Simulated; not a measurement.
Method: DFT PBE, scalar-relativistic, plane waves, PAW. Settings: cutoff 420 eV, Γ-centred meshes spaced at most about 0.3 Å⁻¹, and about 0.25 Å⁻¹ or finer for metals (2π included), Gaussian smearing. No spin polarisation in the final relaxations.

All energies are static (0 K, no zero-point motion).

Compare these two cells of TaAl3N4, each relaxed at this level.

A.

Space group P-6m2 (No. 187). a = 5.754 Å, b = 5.754 Å, c = 2.696 Å, α = 90.00°, β = 90.00°, γ = 120.00°
| atom | site | symmetry | x | y | z |
| --- | --- | --- | --- | --- | --- |
| Ta | 1f | -6m2 | 0.6667 | 0.3333 | 0.5000 |
| Al | 3k | mm2 | 0.1600 | 0.3201 | 0.5000 |
| N | 1a | -6m2 | 0.0000 | 0.0000 | 0.0000 |
| N | 3j | mm2 | 0.0066 | 0.5033 | 0.0000 |

B.

Space group P4/mmm (No. 123). a = 2.960 Å, b = 2.960 Å, c = 8.489 Å, α = 90.00°, β = 90.00°, γ = 90.00°
| atom | site | symmetry | x | y | z |
| --- | --- | --- | --- | --- | --- |
| Ta | 1d | 4/mmm | 0.5000 | 0.5000 | 0.5000 |
| Al | 2g | 4mm | 0.0000 | 0.0000 | 0.2372 |
| Al | 1c | 4/mmm | 0.5000 | 0.5000 | 0.0000 |
| N | 1a | 4/mmm | 0.0000 | 0.0000 | 0.0000 |
| N | 2h | 4mm | 0.5000 | 0.5000 | 0.2344 |
| N | 1b | 4/mmm | 0.0000 | 0.0000 | 0.5000 |

**Question.** Which is lower in energy, and by how much?

**Answer.** B is lower, by 0.35 eV/atom. A has Ta and Al ordered on tungsten carbide sites, space group P-6m2 (No. 187), 9.7 Å³/atom and no gap on its mesh; B has Ta and Al ordered on rock salt sites, space group P4/mmm (No. 123), 9.3 Å³/atom and no gap. Counting N atoms around Al and Ta (those within 1.25 times the shortest such distance or 1.15 times the sum of covalent radii), A and B both have Ta 6, Al 6. The denser one is the lower, and pressure would at first widen the difference. Both come from invented guesses. A third cell relaxed alike, in P-3m1, lies 35 meV/atom below the lower of the two.

Spin–orbit coupling, which can matter for Ta, is left out. Cells relaxed within their symmetry can be saddle points.

Cost: 3 of the runs behind this (PBE cell relaxation; inputs of 8 atoms) took 32 to 94 s of wall time each, on one thread of Intel Xeon 6975P-C (Granite Rapids). Launch command: `dft run input.yaml --threads 1 --pin off --max-ram 2560MiB --backend cpu --events-out ev --progress --plain --runs-dir out`. The hosts were shared, and the program was a development build.
